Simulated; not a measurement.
This input for GdN in the rocksalt structure was spoiled on purpose:

```yaml
crystal:
  lattice:
    - [0.0, 2.5011167844, 2.5011167844]
    - [2.5011167844, 0.0, 2.5011167844]
    - [2.5011167844, 2.5011167844, 0.0]
  atoms:
    - { symbol: Gd, position: [0.5, 0.5, 0.5], spin: 7.0 }
    - { symbol: "N", position: [0.0, 0.0, 0.0] }
basis:
  ecutwfc: 420
  ecutrho_ratio: 4
kpoints:
  mp_grid: { grid: [0, 10, 10] }
hamiltonian:
  xc: pbe
  hubbard: { sites: [{ species: Gd, l: f, u_eff: 6.0 }] }
scf:
  occupations: { method: gaussian, width: 0.05 }
  max_iter: 60
output:
  forces: true
  stress: true
magnetization:
  spin_polarized: true
```

Launched as:
```sh
dft run input.yaml --threads 2 --pin off --max-ram 3072MiB --backend cpu --events-out ev --progress --plain --runs-dir out
```

Question: What is wrong with it?

Answer: A k-mesh with a zero. Against the sound input: kpoints.mp_grid.grid: [10, 10, 10] → [0, 10, 10] (the cap on iterations is only a precaution).

What the program printed:

```
Error: invalid value for `kpoints.mp_grid.grid`: each dimension must be in 1..=255
```

The input was refused before any iteration. Run time: 0.06 s on 2 threads of AMD EPYC 9R45 96-Core Processor (Zen 5) (shared host), peak memory 0.096 GiB. The run before the change (PBE+U (U_eff = 6 eV on Gd 4f), 420 eV, 10×10×10 mesh) gave:

```tsv
run	P (GPa)	gap on the mesh (eV)	cell moment (μB)	largest force component (eV/Å)
sound	0.0	metal	7.00	0.000
```

The two runs also differ in their start: the sound one had the moments 7.63, 0.00 μB typed, and went on from the state of an earlier run.

The start was a prototype's sites filled with these elements; the Crystallography Open Database holds the compound in this structure.

Of that run: The run wasn't fully tested for a lower electronic state.
